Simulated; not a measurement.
Na₃Sb in the BiF3 structure, relaxed with r2SCAN in a plane-wave code: it is cubic, Fm-3m (No. 225); conventional cell a = 7.462 Å, 25.97 Å³ an atom. Na is surrounded by 4 Na at 3.23 Å and 4 Sb at 3.23 Å; Na is surrounded by 8 Na at 3.23 Å and 6 Sb at 3.73 Å; Sb is surrounded by 14 Na at 3.23–3.73 Å. The primitive cell holds 4 atoms in 103.86 Å³. Note: simulated data, non-magnetic, for a generated structure that need not be the stable one.

Computed values: PBE gives a gap of 0.50 eV and PBE0 (25 % exact exchange) 1.69 eV; one over PBE's mean ε∞ is 0.094. Without spin-orbit coupling PBE's valence top is a threefold level at Γ and the gap is 0.496 eV; with it the level splits into four states above two, Δ₀ = 0.556 eV apart. HSE06+SOC (4×4×4) gives a least gap of 0.90 eV, direct. r2SCAN's ε∞ is 8.04.

Q: Taking the gap as linear in the share of unscreened exchange, estimate the gap of the hybrid whose share is 1/ε∞.

A: The slope is (1.69 − 0.50)/0.25 = 4.76 eV per unit share, so E_g ≈ 0.50 + 4.76 × 0.094 = 0.95 eV. The run with that share gives 0.92 eV (4×4×4 mesh), -0.03 eV from the straight line.

Q: If the centre of gravity stays and the conduction band doesn't move, what gap follows with spin-orbit coupling?

A: The fourfold level rises by Δ₀/3 = 0.185 eV and the twofold one falls by 2Δ₀/3, so E_g ≈ 0.496 − 0.185 = 0.311 eV. The PBE+SOC run gives 0.323 eV, +0.012 eV from the estimate.

Q: At what wavelength does absorption set in by HSE06+SOC, excitons left aside?

A: λ = 1239.84 eV nm/E: 1378 nm for the least gap. That lies in the infrared.

Q: What refractive index and reflectivity at normal incidence follow, below the gap and above the phonons?

A: n = √8.04 = 2.835; R = ((n − 1)/(n + 1))² = (1.835/3.835)² = 22.9 % a face.

Only the levels marked +SOC include spin-orbit coupling.

The meshes of the hybrids are coarse, so their gaps aren't converged to the digits shown.

Cost: 10 timed runs behind this (inputs of 4 atoms) took 2 s to 4.7 min of wall time each (median 32 s), on 2 threads of Arm Neoverse V1. Of these: PBE band structure, 3.2 s; PBE relaxation, 5.6 s; r2SCAN relaxation, 15 s; PBE0 single point, 55 s. Launch command: `dft run input.yaml --threads 2 --pin off --max-ram 2211MiB --backend cpu --events-out ev --progress --plain --runs-dir out`. Each time covers all that its run computed. The hosts were shared, so the times are rough. The program was a development build.
